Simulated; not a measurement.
## Preparing BN (P6_3mc) as a host crystal

Aim: the runs on the perfect crystal BN (P6_3mc) that a defect calculation needs first.

Calculated with an electronic-structure code; plane-wave PAW DFT, r2SCAN; relaxation of the host's cell and atoms; PAW set soft_1, in the first sound run; inputs show where later runs differ.

## Step 1: Starting point

It takes space group P6_3mc (No. 186, hexagonal). The conventional cell has a = 2.550 Å, b = 2.550 Å, c = 4.200 Å, α = 90.00°, β = 90.00°, γ = 120.00°. B has 4 N at 1.56 to 1.58 Å nearest. N has 4 B at 1.56 to 1.58 Å nearest. Farther neighbours and most contacts between anions are not listed.

## Step 2: Host cell relaxation

Cell and atoms are relaxed together, until forces and stress fall under their thresholds.

Contents of cell/input.yaml:

```yaml
crystal:
  lattice:
    - [2.55, 0.0, 0.0]
    - [-1.275, 2.2083648, 0.0]
    - [0.0, 0.0, 4.2]
  atoms:
    - { symbol: B, position: [0.333333, 0.666667, 0.0] }
    - { symbol: B, position: [0.666667, 0.333333, 0.5] }
    - { symbol: "N", position: [0.333333, 0.666667, 0.376] }
    - { symbol: "N", position: [0.666667, 0.333333, 0.876] }
basis:
  ecutwfc: 500
  xc_grid: 2
hamiltonian:
  xc: r2scan
  pseudopotentials: { kind: paw, paw: { folder: soft_1 } }
kpoints:
  mp_grid: { grid: [12, 12, 7] }
scf:
  occupations: { method: fixed }
  max_iter: 100
relax:
  f_tol: 0.005
  max_steps: 60
  cell: {}
output:
  forces: true
  stress: true
checkpoint:
  write: "../cell.run"
  compress: false
  write_wavefunctions: false
  write_every: 100000
```

Launch:

```bash
dft run input.yaml --threads 8 --pin off --max-ram 22609MiB --backend cpu --events-out ev --progress --plain --runs-dir out
```

Numbers of over 12 decimals in the logs are rounded to 6 here.

What it wrote:

```text
[... repeated set-up lines and file paths are left out, and long positions are rounded to six places ...]
Warning: the atoms were moved onto the symmetric positions of the space group found under crystal.symmetry.tolerance 1.0e-5 (fractional; [...]
Engine: dft, aarch64-unknown-linux-gnu
Pseudopotentials: kind: paw
Pseudopotential: B, paw, valence charge 3, recommended cutoff 500 eV (meta_gga), soft_1/B.paw
Pseudopotential: N, paw, valence charge 5, recommended cutoff 500 eV (meta_gga), soft_1/N.paw
Functional definition: r2SCAN
  parameter k0 = 0.174
  parameter k1 = 0.065
  parameter a1 = 4.9479
  exchange = r2scan_x(k0 = k0, k1 = k1, a1 = a1)
  correlation = r2scan_c
Crystal: 4 atoms, lattice volume = 23.652 Å³
Basis set: ecut = 500 eV, 591 PW (Γ), exchange–correlation on 40×40×64 points (8 copies of the dense FFT grid, shifted against one another)
Bands: 12, of which v1, the nominal top of the filled ones, is band 8 counted from 1 (7 counted from 0)
Symmetry: 12 space group operations
Space group: P63mc (ITA 186), of the structure as read, at distance tolerance 2.9e-5 Å
k-points: 76 of 1008 (time reversal used)
Non-local potential: B, projectors of the file, l = 0: 2, l = 1: 2, l = 2: 1
Non-local potential: N, projectors of the file, l = 0: 2, l = 1: 2, l = 2: 1
PAW form: soft (Blöchl's): semilocal exchange-correlation on the pseudo side does not see the compensation charge
PAW frozen core: B, regenerated for the run's functional (the file was generated under x = pbe(κ = 0.804, μ = 0.219515), c = pbe(β = 0.066725))
PAW frozen core: N, regenerated for the run's functional (the file was generated under x = pbe(κ = 0.804, μ = 0.219515), c = pbe(β = 0.066725))
PAW one-centre angular grid: B, 302 points (default); XC on 223 of its mesh's 2233 points in the sphere
PAW one-centre angular grid: N, 302 points (default); XC on 160 Gauss nodes
Initial density: superposition of atomic densities (chi_scale 0.1, normalization cell, long waves kept (reshape's long-wave potential 0.00 eV rms))
Initial wavefunctions: pseudopotential atomic-orbital guess
Functional: x = r2scan, c = r2scan; τ floored in thin density (d = 2e-4 eV/Å³)
SCF iter   1: F=—  HF=-1088.451088 eV  |F-HF|=—  |Δ(HF+E_count)|=         —  Δρ=1.45e-1  dr2=4.03e0  dr2_τ=9.79e-1  ethr=3.10e-3  ⟨swp⟩=4.5  Hψ=4354  notcnv=0  defer=130
preconditioner: auto → none  [insulator: Δε(μ)=7.076 eV  Ē_g=19.270 eV  n_scr=2 (ndim 8)  ℏωp=30.5 eV  f_vac=0.000  ε∞_Penn≈3.5]
SCF iter   2: F=—  HF=-1087.871849 eV  |F-HF|=—  |Δ(HF+E_count)|=   5.79e-1  Δρ=6.09e-2  dr2=4.33e-1  dr2_τ=1.18e-1  ethr=3.10e-3  ⟨swp⟩=2.6  Hψ=2484  notcnv=0  defer=121
SCF iter   3: F=—  HF=-1087.926488 eV  |F-HF|=—  |Δ(HF+E_count)|=   5.46e-2  Δρ=2.52e-2  dr2=7.87e-2  dr2_τ=5.57e-3  ethr=2.71e-3  ⟨swp⟩=3.0  Hψ=1526  notcnv=0  defer=140
SCF iter   4: F=—  HF=-1087.939805 eV  |F-HF|=—  |Δ(HF+E_count)|=   1.33e-2  Δρ=1.86e-3  dr2=3.23e-4  dr2_τ=5.30e-5  ethr=4.92e-4  ⟨swp⟩=3.0  Hψ=1676  notcnv=0  defer=148
SCF iter   5: F=—  HF=-1087.940013 eV  |F-HF|=—  |Δ(HF+E_count)|=   2.07e-4  Δρ=2.60e-4  dr2=6.49e-6  dr2_τ=6.56e-7  ethr=2.02e-6  ⟨swp⟩=2.1  Hψ=1526  notcnv=0  defer=148
SCF iter   6: F=—  HF=-1087.940019 eV  |F-HF|=—  |Δ(HF+E_count)|=   5.69e-6  Δρ=2.42e-5  dr2=5.36e-8  dr2_τ=5.55e-9  ethr=6.25e-10  ⟨swp⟩=3.2  Hψ=3937  notcnv=0
SCF iter   7: F=-1087.940019 eV  HF=-1087.940019 eV  |F-HF|=2.09e-10  |Δ(HF+E_count)|=   7.54e-8  Δρ=1.90e-6  dr2=5.24e-10  dr2_τ=5.48e-11  ethr=3.35e-10  ⟨swp⟩=2.0  Hψ=3344  notcnv=0
SCF 1 converged in 7 iterations: F = -1087.940019 eV  dr2 = 5.24e-10
  greatest PAW one-centre occupation: 0.801 electrons in one spin orbital (limit 2), on the N atom at site 3 (counted from 0), in its partial waves of l = 0
relax step   1: F+E_penalty+E_count = -1087.94001867 eV  Δ(F+E_penalty+E_count) = +0.000e0 eV  max|allowed force component| = 1.353e-1 eV/Å  Δτ_max = 0.0000 Å  P = -1.325 GPa  Ω = 23.652 Å³  (7 SCF iters, dr2 threshold 1.00e-7 eV, accepted)
[... the SCF cycles and remarks between the steps are left out from here to the last step ...]
relax step   2: F+E_penalty+E_count = -1087.94170654 eV  Δ(F+E_penalty+E_count) = -1.688e-3 eV  max|allowed force component| = 1.188e-2 eV/Å  Δτ_max = 0.0031 Å  P = -0.585 GPa  Ω = 23.601 Å³  energy of the carried Pulay correction = +2.209e-5 eV  (4 SCF iters, dr2 threshold 4.00e-7 eV, accepted)
relax step   3: F+E_penalty+E_count = -1087.94202091 eV  Δ(F+E_penalty+E_count) = -3.144e-4 eV  max|allowed force component| = 2.086e-2 eV/Å  Δτ_max = 0.0007 Å  P = -0.400 GPa  Ω = 23.591 Å³  energy of the carried Pulay correction = +2.665e-5 eV  (3 SCF iters, dr2 threshold 4.00e-7 eV, accepted)
relax step   4: F+E_penalty+E_count = -1087.94209221 eV  Δ(F+E_penalty+E_count) = -7.130e-5 eV  max|allowed force component| = 1.001e-2 eV/Å  Δτ_max = 0.0007 Å  P = -0.018 GPa  Ω = 23.567 Å³  energy of the carried Pulay correction = +3.719e-5 eV  (3 SCF iters, dr2 threshold 4.00e-7 eV, accepted)
relax step   5: F+E_penalty+E_count = -1087.94209795 eV  Δ(F+E_penalty+E_count) = -5.742e-6 eV  max|allowed force component| = 4.649e-5 eV/Å  Δτ_max = 0.0002 Å  P = -0.000 GPa  Ω = 23.566 Å³  energy of the carried Pulay correction = +3.751e-5 eV  (3 SCF iters, dr2 threshold 1.68e-8 eV, accepted)
Initial wavefunctions: pseudopotential atomic-orbital guess (no wavefunctions were taken with the density)
iter 1 solved again at ethr=3.78e-8 eV; its pass at ethr=3.10e-3 eV (dr2=6.05e-6 eV) is discarded
SCF iter   1: F=—  HF=-1087.942060 eV  |F-HF|=—  |Δ(HF+E_count)|=         —  Δρ=1.39e-5  dr2=1.61e-8  dr2_τ=2.00e-8  ethr=3.78e-8  ⟨swp⟩=3.0  Hψ=7248  notcnv=0  defer=147
SCF iter   2: F=—  HF=-1087.942060 eV  |F-HF|=—  |Δ(HF+E_count)|=   2.37e-7  Δρ=6.46e-6  dr2=1.83e-9  dr2_τ=1.71e-9  ethr=1.01e-10  ⟨swp⟩=2.0  Hψ=1518  notcnv=0  defer=61
SCF iter   3: F=—  HF=-1087.942060 eV  |F-HF|=—  |Δ(HF+E_count)|=   2.61e-9  Δρ=3.05e-6  dr2=3.53e-10  dr2_τ=2.04e-10  ethr=1.15e-11  ⟨swp⟩=2.3  Hψ=1543  notcnv=0  defer=61
SCF iter   4: F=-1087.942060 eV  HF=-1087.942060 eV  |F-HF|=1.36e-12  |Δ(HF+E_count)|=  9.12e-10  Δρ=1.68e-7  dr2=2.34e-12  dr2_τ=5.52e-13  ethr=1.00e-12  ⟨swp⟩=3.0  Hψ=3599  notcnv=0
SCF 6 converged in 4 iterations: F = -1087.942060 eV  dr2 = 2.34e-12
relax step   6: F+E_penalty+E_count = -1087.94205987 eV  Δ(F+E_penalty+E_count) = +3.808e-5 eV  max|allowed force component| = 4.483e-5 eV/Å  Δτ_max = 0.0000 Å  P = +0.002 GPa  Ω = 23.566 Å³  stress off target by 2.48e-3 GPa  SCF on the basis re-selected at this cell (its energy is not comparable with the rows above)  (4 SCF iters)
basis re-selected at this cell: Δ(F+E_penalty+E_count) = +3.808e-5 eV, ΔP = +0.002 GPa vs the last step (what re-selecting the basis moved, of the pressure what is left beyond the Pulay correction that the steps carried, after the strain that the cell walked [...]
SCF converged after 4 iterations
Free energy (F): -1087.942060 eV
Harris-Foulkes:  -1087.942060 eV  (|F-HF|=1.36e-12)
Internal energy: -1087.942060 eV  (E = F + TS)
E sigma→0 (E₀):  -1087.942060 eV
Fermi energy:    11.199127 eV
--- Per-component energies (eV) ---
  E_band       = 44.146845
  E_kinetic    = 368.292036
  E_local      = -319.192704  (includes V_loc(G=0)·N_el)
  E_nonlocal   = 83.289279
  E_hartree    = 99.870121
  E_xc         = -183.986395
  E_vxc        = -253.298398  (∫ρ·V_xc dr)
  E_paw        = -419.678219  (= ΣΔE_a)
  E_vpaw       = -48.498134  (= ΣTr[D̂ρ^β])
  E_aug_tail   = 0.000046  (compensation charges beyond the density's cutoff)
  E_vtau       = 13.814463  (kinetic-family band-sum trace: ∫τ·v_τ [+ j·A + Jᵃ·Aᵃ] dr)
  E_ewald      = -716.440211
  E_core_change = -0.096014  (= ΣΔE_core)
  E_smearing   = -0.000000  (= −TS)
  E_closure    = -0.000000  (closes the sum)
  Σ components = -1087.942060   (vs F -1087.942060, Δ=0.00e0)
--- Forces (eV/Å), atoms counted from 1 ---
  atom   1  B      0.00000000     0.00000000    -0.00022888
  atom   2  B      0.00000000    -0.00000000    -0.00022888
  atom   3  N      0.00000000    -0.00000000    -0.00031853
  atom   4  N     -0.00000000     0.00000000    -0.00031853
  max |Σ_I F_I| component: 1.09e-3 eV/Å
--- Stress (GPa, compression-positive) ---
        0.002476       0.000000      -0.000000
       -0.000000       0.002476      -0.000000
       -0.000000      -0.000000       0.000364
  P = ⅓ Tr σ = 0.0018 GPa (0.018 kbar)
--- Relaxed structure (5 steps of the walk, 5 accepted, 1 SCFs on fresh bases) ---
  F+E_penalty+E_count = -1087.94205987 eV   max|allowed force component| = 4.483e-5 eV/Å   (the final SCF, on the basis selected at the relaxed cell)
  cell:  # Å, volume = 23.5664 Å³
    - [2.543319, 0, 0]
    - [-1.271660, 2.202579, 0]
    - [0, 0, 4.206879]
  atoms:
    - { symbol: B, position: [0.333333, 0.666667, 0.000698] }
    - { symbol: B, position: [0.666667, 0.333333, 0.500698] }
    - { symbol: N, position: [0.333333, 0.666667, 0.375302] }
    - { symbol: N, position: [0.666667, 0.333333, 0.875302] }
```

It took 4.7 s on 8 threads of Arm Neoverse V2, shared host; peak memory 0.36 GiB; 24 s of CPU time.

The steps of the relaxation:

```tsv
step	energy less that of the first step (eV)	largest force component (eV/Å)	pressure (GPa)	volume (Å³)
1	0.0000	0.1353	-1.33	23.65
2	-0.0017	0.0119	-0.59	23.60
3	-0.0020	0.0209	-0.40	23.59
4	-0.0021	0.0100	-0.02	23.57
5	-0.0021	0.0000	0.00	23.57
6*	-0.0020	0.0000	0.00	23.57
```

Relaxation steps marked * repeat the geometry before them on a plane-wave basis chosen anew for their cell, so energy and pressure can jump there.

Forces are held to the 12 operations that the run works with; a distortion that breaks them can't arise in this run.

```tsv
conventional cell, symmetrised	before	after	change
a (Å)	2.550	2.543	-0.3 %
b (Å)	2.550	2.543	-0.3 %
c (Å)	4.200	4.207	+0.2 %
volume (Å³/atom)	5.91	5.89	-0.4 %
```

The relaxed structure:

```xyz
4
Lattice="2.5433 0.0000 0.0000 -1.2717 2.2026 0.0000 0.0000 0.0000 4.2069" Properties=species:S:1:pos:R:3 pbc="T T T"
B     0.0000    1.4684    0.0029
B     1.2717    0.7342    2.1064
N     0.0000    1.4684    1.5789
N     1.2717    0.7342    3.6823
```

Numbers from this step:

| Item | Value |
| --- | --- |
| pressure | 0.001772 GPa |

The relaxation ends with a largest force component of 4.5e-5 eV/Å and a pressure of 0.00 GPa.

## Step 3: Dielectric tensors of the host

The response to a uniform electric field gives the electronic dielectric tensor.

This step: plane-wave PAW DFPT, PBEsol; dielectric tensors, Born charges and zone-centre modes of the host; PAW set soft_1.

Contents of eps/input.yaml:

```yaml
crystal:
  lattice:
    - [2.5433192133, 0.0, 0.0]
    - [-1.2716596067, 2.2025790487, 0.0]
    - [0.0, 0.0, 4.2068785944]
  atoms:
    - { symbol: B, position: [0.3333333333, 0.6666666667, 0.0006978794] }
    - { symbol: B, position: [0.6666666667, 0.3333333333, 0.5006978794] }
    - { symbol: "N", position: [0.3333333333, 0.6666666667, 0.3753021206] }
    - { symbol: "N", position: [0.6666666667, 0.3333333333, 0.8753021206] }
basis:
  ecutwfc: 420
hamiltonian:
  xc: pbesol
  pseudopotentials: { kind: paw, paw: { folder: soft_1 }, xc_functional: pbe }
kpoints:
  mp_grid: { grid: [11, 11, 6] }
scf:
  occupations: { method: fixed }
  max_iter: 100
phonons:
  method: dfpt
  dielectric: true
  rigid_motions: translations
```

What it wrote:

```text
[...]
Crystal: 4 atoms, lattice volume = 23.566 Å³
Basis set: ecut = 420 eV, 465 PW (Γ), exchange–correlation on 36×36×60 points (8 copies of the dense FFT grid, shifted against one another)
Bands: 12, of which v1, the nominal top of the filled ones, is band 8 counted from 1 (7 counted from 0)
Symmetry: 12 space group operations
k-points: 204 of 726 (irreducible under 2 space group operations, time reversal used)
[...]
SCF iter   1: F=—  HF=-1068.890939 eV  |F-HF|=—  |Δ(HF+E_count)|=         —  Δρ=1.40e-1  dr2=3.73e0  ethr=3.10e-3  ⟨swp⟩=4.0  Hψ=11151  notcnv=0  defer=183
[...]
SCF iter   8: F=-1067.612338 eV  HF=-1067.612338 eV  |F-HF|=1.14e-12  |Δ(HF+E_count)|=  5.52e-10  Δρ=1.81e-7  dr2=3.59e-12  ethr=1.00e-12  ⟨swp⟩=5.1  Hψ=15161  notcnv=0
SCF 1 converged in 8 iterations: F = -1067.612338 eV  dr2 = 3.59e-12
[...]
NSCF: frozen V_eff on 6 k-points
DFPT response loops at Γ: preconditioner auto → none (the input reference at scf.mixing.eps_inf says where Resta's filter doesn't serve); β = 0.50; Broyden in place of MSR1
── the response to a field inside a basis, on 12×12×6 k-points: an SCF that follows is theirs, and a resumed run solves both again ──
Bands: 9, of which v1, the nominal top of the filled ones, is band 8 counted from 1 (7 counted from 0)
k-points: 126 of 864 (irreducible under 4 space group operations, time reversal used)
[...]
Eigensolver: Dense (126 Hₖ)
SCF iter   1: F=—  HF=-1067.614819 eV  |F-HF|=—  |Δ(HF+E_count)|=         —  Δρ=4.49e-4  dr2=5.90e-6  ethr=1.00e-1
[...]
SCF iter   4: F=-1067.614825 eV  HF=-1067.614825 eV  |F-HF|=5.61e-10  |Δ(HF+E_count)|=   9.16e-8  Δρ=5.77e-6  dr2=2.21e-9  ethr=2.75e-9
SCF 1 converged in 4 iterations: F = -1067.614825 eV  dr2 = 2.21e-9
[...]
SCF converged after 8 iterations
Free energy (F): -1067.612338 eV
[...]
Internal energy: -1067.612338 eV  (E = F + TS)
E sigma→0 (E₀):  -1067.612338 eV
Fermi energy:    11.321710 eV
[...]
--- Band table (eV; the first three rows and the last of 204) ---
  k-point 0: bands = [... 4 lower, 9.1813, 11.0504, 11.3217, 11.3217, 19.6488, 19.6488, 19.8744, 20.8198]
  k-point 1: bands = [... 4 lower, 9.2995, 10.1459, 11.1436, 11.1436, 19.8481, 19.8481, 20.2375, 20.8126]
  [... further k-points left out ...]
--- Phonons (Γ-DFPT): 4 representative perturbations + reference, on 204 of 726 k-points (Σ response iterations 12) ---
  k mesh reduced under 2 symmetry operations, with k and −k counted as one. Each operation leaves every solved perturbation unchanged. A smaller set is not considered because the run solves the response to a homogeneous field
  ASR residual: 2.962e-5 → 0.000e0 eV/Å²; symmetrization residual: 1.964e-5 eV/Å²
  ASR residual per site (eV/Å²): 2.96e-5 2.96e-5 2.57e-5 2.57e-5
  Γ frequencies (cm⁻¹): 0.00 0.00 0.00 468.42 468.42 957.31 957.31 960.89 1020.16 1054.70 1054.70 1113.97
  ε∞ (high-frequency dielectric tensor):
        4.593584    -0.000000     0.000000
       -0.000000     4.593584     0.000000
        0.000000     0.000000     4.757221
  ε⁰ (static dielectric tensor: ions relaxed, cell fixed):
        6.672743    -0.000000     0.000000
       -0.000000     6.672743    -0.000000
        0.000000    -0.000000     7.225739
  ε⁰ − ε∞ (ionic part):
        2.079159    -0.000000     0.000000
       -0.000000     2.079159    -0.000000
        0.000000    -0.000000     2.468518
  softest optical mode at Γ: 468.42 cm⁻¹; the repairs (sum rule, projections) moved no ω² at Γ by more than (2.58 cm⁻¹)²
  Born effective charges Z* (e; rows j = field, columns β = displacement):
    site 0:
         1.83825   -0.00000    0.00000
        -0.00000    1.83825   -0.00000
         0.00000    0.00000    1.93740
    site 1:
         1.83825   -0.00000    0.00000
        -0.00000    1.83825   -0.00000
         0.00000   -0.00000    1.93740
    site 2:
        -1.83825    0.00000   -0.00000
         0.00000   -1.83825    0.00000
        -0.00000   -0.00000   -1.93740
    site 3:
        -1.83825    0.00000   -0.00000
         0.00000   -1.83825   -0.00000
        -0.00000    0.00000   -1.93740
  Z* charge neutrality: 1.396e-3 e pre-enforcement
  solved inside a basis spanned on kpoints, on 12×12×6 k-points, its susceptibility summed on 16×16×8: ε∞ is read to err by 1.2e-2, Z* by 7.1e-3 e (field_mesh: kpoints solves on kpoints); Z* is corrected for what the basis lacks
  optical modes at Γ without the LO–TO term, one row a degenerate level:
      ω (cm⁻¹)  modes    IR ((D/Å)²/amu)
        468.42      2             0.0000
        957.31      2             0.0000
        960.89      1             0.0000
       1020.16      1            28.3862
       1054.70      2            51.1106
       1113.97      1             0.0000
  optical modes at Γ + LO–TO along q̂ = [1.0000, 0.0000, 0.0000]:
      ω (cm⁻¹)  modes    IR ((D/Å)²/amu)
        468.42      2             0.0000
        957.31      2             0.0000
        960.89      1             0.0000
       1020.16      1            28.3862
       1054.70      1            25.5553
       1113.97      1             0.0000
       1271.18      1            25.5553
  optical modes at Γ + LO–TO along q̂ = [0.0000, 1.0000, 0.0000]:
      ω (cm⁻¹)  modes    IR ((D/Å)²/amu)
        468.42      2             0.0000
        957.31      2             0.0000
        960.89      1             0.0000
       1020.16      1            28.3862
       1054.70      1            25.5553
       1113.97      1             0.0000
       1271.18      1            25.5553
  optical modes at Γ + LO–TO along q̂ = [0.0000, 0.0000, 1.0000]:
      ω (cm⁻¹)  modes    IR ((D/Å)²/amu)
        468.42      2             0.0000
        957.31      2             0.0000
        960.89      1             0.0000
       1054.70      2            51.1106
       1113.97      1             0.0000
       1257.29      1            28.3862
```

The job ended after 15 s (8 threads; peak memory 0.55 GiB; 79 s of CPU time).

The column dr2 measures how far the density is from self-consistency, as an energy; F and HF (Harris–Foulkes) agree once it is small.

Electronic dielectric tensor:

```
4.59 0.00 0.00
0.00 4.59 0.00
0.00 0.00 4.76
```

Static dielectric tensor:

```
6.67 0.00 0.00
0.00 6.67 0.00
0.00 0.00 7.23
```

The principal values of the electronic dielectric tensor are 4.59, 4.59 and 4.76. The principal values of the static dielectric tensor are 6.67, 6.67 and 7.23.

## Step 4: Primitive cell on a dense mesh

A dense mesh gives the host's converged energy, against which the supercell's sampling is tested.

This step: plane-wave PAW DFT, r2SCAN; single point of the host's primitive cell on a dense mesh; PAW set soft_1.

Contents of dense/input.yaml:

```yaml
crystal:
  lattice:
    - [2.5433192133, 0.0, 0.0]
    - [-1.2716596067, 2.2025790487, 0.0]
    - [0.0, 0.0, 4.2068785944]
  atoms:
    - { symbol: B, position: [0.3333333333, 0.6666666667, 0.0006978794] }
    - { symbol: B, position: [0.6666666667, 0.3333333333, 0.5006978794] }
    - { symbol: "N", position: [0.3333333333, 0.6666666667, 0.3753021206] }
    - { symbol: "N", position: [0.6666666667, 0.3333333333, 0.8753021206] }
basis:
  ecutwfc: 500
  xc_grid: 2
hamiltonian:
  xc: r2scan
  pseudopotentials: { kind: paw, paw: { folder: soft_1 } }
kpoints:
  mp_grid: { grid: [12, 12, 7] }
scf:
  occupations: { method: fermi_dirac, width: 0.01 }
  max_iter: 80
```

What it wrote:

```text
[...]
Crystal: 4 atoms, lattice volume = 23.566 Å³
Basis set: ecut = 500 eV, 591 PW (Γ), exchange–correlation on 40×40×64 points (8 copies of the dense FFT grid, shifted against one another)
Bands: 12, of which v1, the nominal top of the filled ones, is band 8 counted from 1 (7 counted from 0)
Symmetry: 12 space group operations
[...]
k-points: 76 of 1008 (time reversal used)
[...]
SCF iter   1: F=—  HF=-1088.456537 eV  |F-HF|=—  |Δ(HF+E_count)|=         —  Δρ=1.46e-1  dr2=4.04e0  dr2_τ=9.87e-1  ethr=3.10e-3  ⟨swp⟩=5.0  Hψ=5125  notcnv=0
[...]
SCF iter   7: F=-1087.942060 eV  HF=-1087.942060 eV  |F-HF|=1.68e-10  |Δ(HF+E_count)|=   7.70e-8  Δρ=1.79e-6  dr2=4.60e-10  dr2_τ=4.93e-11  ethr=3.32e-10  ⟨swp⟩=1.0  Hψ=2736  notcnv=0
SCF 1 converged in 7 iterations: F = -1087.942060 eV  dr2 = 4.60e-10
[...]
SCF converged after 7 iterations
Free energy (F): -1087.942060 eV
[...]
Internal energy: -1087.942060 eV  (E = F + TS)
E sigma→0 (E₀):  -1087.942060 eV
Fermi energy:    14.071150 eV
[...]
```

The job ended after 1.1 s (8 threads; peak memory 0.32 GiB).

[end of part 1 of 5]

[Logs are printed without paths, hosts, clocks, repeated set-up lines and the standing remarks that a program may print on its own settings, such as how far it seeks lower states.]

[Hosts, paths, dates, database ids (printed as entryN), source tags and the programs' standing remarks are cut or masked in the printed files.]

[Runs of the host that timed out are not shown.]

[For some hosts the program warned that the k-mesh of the response run may be too coarse for force constants and the static dielectric constant; such warnings are not always shown.]
